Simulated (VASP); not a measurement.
Ga2PN:

```xyz
4
Lattice="3.1167 0.0000 0.0000 0.0000 3.1167 0.0000 0.0000 0.0000 6.2174" Properties=species:S:1:pos:R:3 pbc="T T T"
Ga    0.0000    0.0000    4.7125
Ga    0.0000    0.0000    1.5049
P     1.5583    1.5583    0.0000
N     1.5583    1.5583    3.1087
```

The cell was built by a generator and needn't be a form met in nature.

```yaml
Program: VASP 6.6.1
Task: relaxation of cell and atoms
Functional: PBE
Potentials_or_basis: VASP PAW PBE potentials, release 64 (Ga_d, P, N)
Cutoff: 520 eV
k_mesh: 5 × 5 × 3
Occupations: gaussian, width 0.15 eV
Spin: no spin polarisation
```

At the start: pressure -6.2 GPa; volume 15.10 Å³/atom.

Question: Where does the relaxation end?

Answer: Over 9 steps the energy falls by 213.8 meV/atom and the volume is 13.27 Å³/atom (-12.1 %); space group P4/mmm (No. 123, to 0.05 Å).

The path:
| step | energy change (eV) | largest force (eV/Å) | pressure (GPa) | volume (Å³) |
| --- | --- | --- | --- | --- |
| 1 | 0.0000 | 2.0664 | -6.21 | 60.39 |
| 2 | -0.5129 | 1.5649 | -1.96 | 55.41 |
| 3 | -0.7019 | 0.9232 | 6.19 | 50.62 |
| 4 | -0.8516 | 0.1069 | 0.63 | 53.15 |
| 5 | -0.8531 | 0.0395 | -0.76 | 53.47 |
| 6 | -0.8530 | 0.0803 | 0.69 | 53.33 |
| 7 | -0.8532 | 0.0184 | -0.69 | 53.40 |
| 8 | -0.8549 | 0.1230 | 1.36 | 52.86 |
| 9 | -0.8553 | 0.0698 | -0.20 | 53.07 |

Final structure:
```xyz
4
Lattice="2.9404 0.0000 0.0000 0.0000 2.9404 0.0000 0.0000 0.0000 6.1376" Properties=species:S:1:pos:R:3 pbc="T T T"
Ga    0.0000    0.0000    4.3457
Ga    0.0000    0.0000    1.7919
P     1.4702    1.4702    0.0000
N     1.4702    1.4702    3.0688
```

Caveat: the k mesh is coarse (spacing up to 0.40 Å⁻¹), so the values aren't converged.

The PBE cell relaxation behind this (4 atoms in its input) took 24 s (wall time) on 2 MPI ranks of Intel Xeon Platinum 8375C (Ice Lake). The command was `mpirun -np 2 vasp_std > vasp.out`. The host was shared, so the time is rough.
